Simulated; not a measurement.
**Ga, diamond: geometry optimisation**

These are results of an electronic-structure code, DFT, revPBE, plane waves (420 eV) with PAW, scalar-relativistic, not measurements. The PAW files were generated under PBE, with cores re-solved for the functional.

k-point mesh 9×9×9, Fermi-Dirac smearing 0.1 eV, no spin polarisation. Cell and atoms relax.

Starting structure:

```xyz
2
Lattice="0.0000 2.9796 2.9796 2.9796 0.0000 2.9796 2.9796 2.9796 0.0000" Properties=species:S:1:pos:R:3 pbc="T T T"
Ga    0.7449    0.7449    0.7449
Ga    5.2143    5.2143    5.2143
```

Task: What cell does the relaxation end in?

Result: Fd-3m with a = 5.947 Å; 26.28 Å³ per atom against 26.45 at the start (-0.6 %).

Task: How much energy does the relaxation gain?

Result: 0.1 meV per atom.

The revPBE relaxation behind this (2 atoms in its input) took 4.1 s (wall time) on 2 threads of Intel Xeon Platinum 8259CL (Skylake/Cascade Lake). The host was shared with other jobs. The program was a development build.
